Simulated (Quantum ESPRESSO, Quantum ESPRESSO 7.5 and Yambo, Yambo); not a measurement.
**NaCl (Fm-3m): Bethe-Salpeter spectra with Yambo**

Aim: the absorption spectrum of NaCl (Fm-3m) with electron-hole interaction, and what each part of the kernel does.

Calculated with Quantum ESPRESSO 7.5 and Yambo 5.3.0; PBE and many-body steps on it, plane waves.

The database entry behind the starting cell differs from later determinations by our own check (an axis about 0.4 % short against later determinations), so it need not match the best structure at ambient conditions.

### Step 1. Starting point

The structure is cubic, space group Fm-3m (No. 225). The conventional cell has a = 5.620 Å, b = 5.620 Å, c = 5.620 Å, α = 90.00°, β = 90.00°, γ = 90.00°. Na has 6 Cl at 2.81 Å nearest. Nearest to Cl lie 6 Na at 2.81 Å. Farther neighbours and most contacts between anions are not listed.

The cell and positions come from the Crystallography Open Database and are kept as given unless a step says otherwise.

### Step 2. Empty states on the mesh, 4×4×4 mesh, 108 bands

This step: Quantum ESPRESSO 7.5; DFT, PBE, plane waves, norm-conserving pseudopotentials.

The sums over transitions need many empty states on a uniform mesh; this step solves for them.

pw.in

```
&control
  calculation = 'nscf'
  prefix = 'x'
  outdir = 'o'
  pseudo_dir = 'pseudo'
/
&system
  ibrav = 0
  nat = 2
  ntyp = 2
  ecutwfc = 76.0
  nbnd = 108
  force_symmorphic = .true.
/
&electrons
  conv_thr = 1e-9
  electron_maxstep = 80
  diago_full_acc = .true.
  diago_thr_init = 5e-6
/
ATOMIC_SPECIES
  Na 22.99 Na.upf
  Cl 35.45 Cl.upf
CELL_PARAMETERS angstrom
  0.0000000000 2.8100000000 2.8100000000
  2.8100000000 0.0000000000 2.8100000000
  2.8100000000 2.8100000000 0.0000000000
ATOMIC_POSITIONS crystal
  Na 0.0000000000 0.0000000000 0.0000000000
  Cl 0.5000000000 0.5000000000 0.5000000000
K_POINTS automatic
  4 4 4 0 0 0
```

Launch:

```
OMP_NUM_THREADS=1 mpirun -n 4 pw.x -nk 4 -in pw.in > pw.out
```

What it wrote:

```text
Program PWSCF v.7.5 starts

     This program is part of the open-source Quantum ESPRESSO suite
     for quantum simulation of materials; please cite
         "P. Giannozzi et al., J. Phys.:Condens. Matter 21 395502 (2009);
         "P. Giannozzi et al., J. Phys.:Condens. Matter 29 465901 (2017);
         "P. Giannozzi et al., J. Chem. Phys. 152 154105 (2020);
     in publications or presentations arising from this work. More details at

     Atomic positions and unit cell read from directory:
     o/x.save/

     Message from routine setup:
[...]
k =-0.3536-0.3536 0.3536 (  3354 PWs)   bands (ev):

[...]
84.2234  84.2234  85.1277  86.1551  86.2774  87.1790  87.5674  87.5674
    88.5499  88.5499  91.5029  92.9513  92.9513  94.3593  94.8003  94.8003
    95.9137  96.1711  96.1711  96.4395

          k = 0.3536 0.0000 0.0000 (  3359 PWs)   bands (ev):

     [... further k-points ...]

     highest occupied, lowest unoccupied level (ev):     1.1413    6.2911

     XML data file, pseudopotentials, collected wavefunctions

=------------------------------------------------------------------------------=
   JOB DONE.
=------------------------------------------------------------------------------=
```

Elapsed: 6.8 s, on 4 MPI ranks of Arm Neoverse V1, shared host; peak memory 0.32 GiB.

This step gave:

- gap: 5.150 eV
- k of the valence top: 0, 0, 0
- k of the conduction bottom: 0, 0, 0
- least direct gap: 5.150 eV
- k points computed: 8
- lowest point of the top converged band, above the valence top: 91.7034 eV

On this mesh the gap is 5.150 eV.

The density comes from a self-consistent run that is not shown.

### Step 3. Conversion and set-up

This step: Yambo 5.3.0; conversion and set-up on PBE, plane waves, norm-conserving pseudopotentials.

The states are converted to the many-body program's format and the q mesh is built.

Launch:

```
(cd o/x.save; p2y > p2y.log; mv SAVE ../..); yambo > setup.log
```

What it wrote:

```text
 Yambo, version 5.3.0

 [02] CORE Variables Setup
 =========================

  [02.01] Unit cells
  ==================

  Cell kind             :  FCC
  Atoms in the cell     :  Na  Cl
  number of Na atoms    :  1
  number of Cl atoms    :  1

  List of atomic masses
  Mass of Na    :  22.99000
  Mass of Cl    :  35.45000

  List of atomic coordinates    : [cc]
  Na1       :  0.000000  0.000000  0.000000  order 1
  Cl1       :  5.310130  5.310130  5.310130  order 2

  Alat factors          :  5.310130  5.310130  5.310130 [a.u.]
  Direct lattice volume :  299.4646 [a.u.]
[...]
==========================================

 IBZ Q-points                                      :   8
 BZ  Q-points                                      :   64

 K/Q-points units:
 rlu = crystal or reduced units; cc = cartesian coordinates; iku = interal k-units

 Q [1]          [rlu]:  0.000000  0.000000  0.000000
 Q [2]          [rlu]:  0.30764E-17  0.30764E-17  0.25000
 Q [3]          [rlu]: -0.61529E-17 -0.61529E-17 -0.50000
[...]
Q [7]          [rlu]: -0.31603E-17 -0.50000     -0.50000
 Q [8]          [rlu]:  0.250000 -0.500000 -0.250000

  [03.01] X indexes
  =================

   [03.01.01] Sigma indexes
   ========================

 [06] Game Over & Game summary
```

### Step 4. Screening and self-energy, 4×4×4 mesh, 108 bands, screening to 163.3 eV

Now the one-shot GW correction: screening in the RPA, then the self-energy of the levels asked for.

This step: G0W0 on PBE, plane waves, norm-conserving pseudopotentials.

gw1.in

```
HF_and_locXC
gw0
dyson
ppa
em1d
rim_cut
RandQpts= 1000000
RandGvec= 1 RL
EXXRLvcs= 76 Ry
VXCRLvcs= 304 Ry
Chimod= "HARTREE"
% BndsRnXp
 1 | 108 |
%
NGsBlkXp= 12 Ry
% LongDrXp
 1 | 1 | 1 |
%
% GbndRnge
 1 | 108 |
%
DysSolver= "n"
ExtendOut
PPAPntXp= 27.21138 eV
% QPkrange
 1 | 1 | 7 | 10 |
%
```

Launch:

```
OMP_NUM_THREADS=1 mpirun -n 4 yambo -F gw1.in -J gw1 -C gw1 > gw1.log
```

What it wrote:

```text
 Yambo, version 5.3.0

 [02] CORE Variables Setup
 =========================

  [... cell, symmetries and grids as in the set-up ...]

  [02.05] Energies & Occupations
  ==============================

  [X] === General ===
  [X] Electronic Temperature                        :  0.000000  0.000000 [eV K]
  [X] Bosonic    Temperature                        :  0.000000  0.000000 [eV K]
  [X] Finite Temperature mode                       : no
  [X] El. density                                   :  0.36055E+24 [cm-3]
[...]
Sx RL components                                 :   3479

   QP @ state[ 1 ] K range                          :  1  1
   QP @ state[ 1 ] b range                          :   7  10
   GF energies kind                                 : Perdew, Burke & Ernzerhof(X)+Perdew, Burke & Ernzerhof(C)
   GF WF`s kind                                     : Perdew, Burke & Ernzerhof(X)+Perdew, Burke & Ernzerhof(C)
   Xs energies kind                                 : Perdew, Burke & Ernzerhof(X)+Perdew, Burke & Ernzerhof(C)
   Xs WF`s kind                                     : Perdew, Burke & Ernzerhof(X)+Perdew, Burke & Ernzerhof(C)

 [11] Game Over & Game summary
```

Numbers from this step:

* G0W0 gap on the points computed: 8.046 eV
* starting gap on the mesh: 5.150 eV
* k of the valence top: 0, 0, 0
* k of the conduction bottom: 0, 0, 0
* least direct G0W0 gap on the computed points: 8.046 eV

The gap on the mesh goes from 5.15 eV to 8.05 eV, a correction of +2.90 eV.

The gap opens by 2.897 eV; the next steps shift the empty bands rigidly by 2.897 eV.

### Step 5. Empty states on the mesh, 4×4×4 mesh, 18 bands

This step: Quantum ESPRESSO 7.5; DFT, PBE, plane waves, norm-conserving pseudopotentials.

pw.in: that of step 2 with these lines changed.

```diff
@@ -11,3 +11,3 @@
   ecutwfc = 76.0
-  nbnd = 108
+  nbnd = 18
   force_symmorphic = .true.
```

Launch:

```
OMP_NUM_THREADS=1 mpirun -n 4 pw.x -nk 4 -in pw.in > pw.out
```

What it wrote:

```text
[banner, memory and clock lines left out]
Program PWSCF v.7.5 starts

     Atomic positions and unit cell read from directory:
     o/x.save/

     Message from routine setup:
     using ibrav=0 with symmetry is DISCOURAGED, use correct ibrav instead

     G-vector sticks info

     bravais-lattice index     =            0
     lattice parameter (alat)  =       7.5097  a.u.
     unit-cell volume          =     299.4646 (a.u.)^3
     number of atoms/cell      =            2
     number of atomic types    =            2
     number of electrons       =        16.00
[...]
k = 0.1768 0.1768-0.1768 (  3362 PWs)   bands (ev):

   -47.7634 -19.7016 -19.6873 -19.6873 -11.3721   0.0298   1.0035   1.0035
     7.7661  11.1512  12.4803  12.4803  14.2811  14.2811  16.8727  20.0355
    20.9310  20.9310

          k =-0.3536-0.3536 0.3536 (  3354 PWs)   bands (ev):

   -47.7630 -19.7165 -19.6884 -19.6884 -11.1949  -0.8102   0.8739   0.8739
     8.4223  11.8588  12.0598  12.0598  16.2417  16.9906  16.9906  18.5149
    18.5149  18.5389

          k = 0.3536 0.0000 0.0000 (  3359 PWs)   bands (ev):

     [... further k-points ...]

     highest occupied, lowest unoccupied level (ev):     1.1413    6.2911

     XML data file, pseudopotentials, collected wavefunctions
```

Wall time 1.7 s (4 MPI ranks); peak memory 0.05 GiB; 6.5 s of CPU time.

This step gave:

| Item | Value |
| --- | --- |
| gap | 5.150 eV |
| k of the valence top | 0, 0, 0 |
| k of the conduction bottom | 0, 0, 0 |
| least direct gap | 5.150 eV |
| k points computed | 8 |
| lowest point of the top converged band, above the valence top | 17.23 eV |

On this mesh the gap is 5.150 eV.

### Step 6. Conversion and set-up

This step: Yambo 5.3.0; conversion and set-up on PBE, plane waves, norm-conserving pseudopotentials.

Launch:

```
(cd o/x.save; p2y > p2y.log; mv SAVE ../..); yambo > setup.log
```

What it wrote:

```text
 Yambo, version 5.3.0

 [02] CORE Variables Setup
 =========================

  [02.01] Unit cells
  ==================

  Cell kind             :  FCC
  Atoms in the cell     :  Na  Cl
  number of Na atoms    :  1
  number of Cl atoms    :  1

  List of atomic masses
  Mass of Na    :  22.99000
  Mass of Cl    :  35.45000

  List of atomic coordinates    : [cc]
  Na1       :  0.000000  0.000000  0.000000  order 1
  Cl1       :  5.310130  5.310130  5.310130  order 2

  Alat factors          :  5.310130  5.310130  5.310130 [a.u.]
  Direct lattice volume :  299.4646 [a.u.]
[...]
==========================================

 IBZ Q-points                                      :   8
 BZ  Q-points                                      :   64

 K/Q-points units:
 rlu = crystal or reduced units; cc = cartesian coordinates; iku = interal k-units

 Q [1]          [rlu]:  0.000000  0.000000  0.000000
 Q [2]          [rlu]:  0.30764E-17  0.30764E-17  0.25000
 Q [3]          [rlu]: -0.61529E-17 -0.61529E-17 -0.50000
[...]
Q [7]          [rlu]: -0.31603E-17 -0.50000     -0.50000
 Q [8]          [rlu]:  0.250000 -0.500000 -0.250000

  [03.01] X indexes
  =================

   [03.01.01] Sigma indexes
   ========================

 [06] Game Over & Game summary
```

(Part 1 of 4 ends here.)

[Paths, hosts, dates, memory and timing lines, banners, echoed tables and standing remarks are left out of the program output.]

[Logs are printed without paths, hosts, clocks, repeated set-up lines and the standing remarks that a program may print on its own settings, such as how far it seeks lower states.]

[Runs of the session that timed out or met a known fault of the program may be left out.]

[Hosts, paths, dates, database ids (printed as entryN), source tags and the programs' standing remarks are cut or masked in the printed files.]
